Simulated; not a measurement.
**AgAu: convergence with smearing width**

The system is AgAu.

```
Ag Au
1.0
     0.00000    2.58378    2.58378
     2.58378    0.00000    2.58378
     2.58378    2.58378    0.00000
Ag Au
1 1
Direct
  0.50000 0.50000 0.50000
  0.00000 0.00000 0.00000
```

The cell was built by a generator and needn't be a form met in nature.

- Program: an electronic-structure code
- Task: convergence study
- Functional: r2SCAN
- Potentials or basis: built-in PAW
- Cutoff: 500 eV (not typed: the program's choice for these potentials)
- k mesh: 8 × 8 × 8
- Occupations: gaussian, width 0.3 eV
- Spin: spin-orbit coupling, no magnetisation

These are the settings of the first run; the series varies smearing width, with any setting tied to it.

Hardware: 2 threads of Arm Neoverse V2, with other jobs on the host.

| smearing width | energy less the tightest run, at zero smearing (meV/atom) | pressure (GPa) | SCF cycles | CPU time (s) | peak memory (GiB) |
| --- | --- | --- | --- | --- | --- |
| 0.3 eV | -3.94 | 22.51 | 8 | 16 | 0.55 |
| 0.2 eV | -2.47 | 22.53 | 8 | 16 | 0.55 |
| 0.15 eV | -1.76 | 22.55 | 8 | 15 | 0.55 |
| 0.1 eV | -1.15 | 22.58 | 8 | 15 | 0.55 |
| 0.05 eV | -0.56 | 22.65 | 8 | 15 | 0.55 |
| 0.025 eV | -0.26 | 22.68 | 8 | 15 | 0.55 |
| 0.01 eV | -0.07 | 22.68 | 8 | 15 | 0.55 |
| 0.005 eV | 0.00 | 22.68 | 8 | 15 | 0.55 |

Against the tightest run, the energy stays within 1 meV/atom from 0.05 eV on; the pressure stays within 0.1 GPa from 0.1 eV on. Narrower smearing needs a denser k mesh, so at a fixed mesh the narrowest width isn't the most accurate. The tightest run that finished is the yardstick and may itself not be fully converged.

Caveat, for the tightest run too: so large a pressure means that the cell lies far from this level's equilibrium, or that cutoff or potentials fall short; the PAW data sets come from PBE, with cores solved anew for the run's functional, which leaves a small shift of forces and pressure.
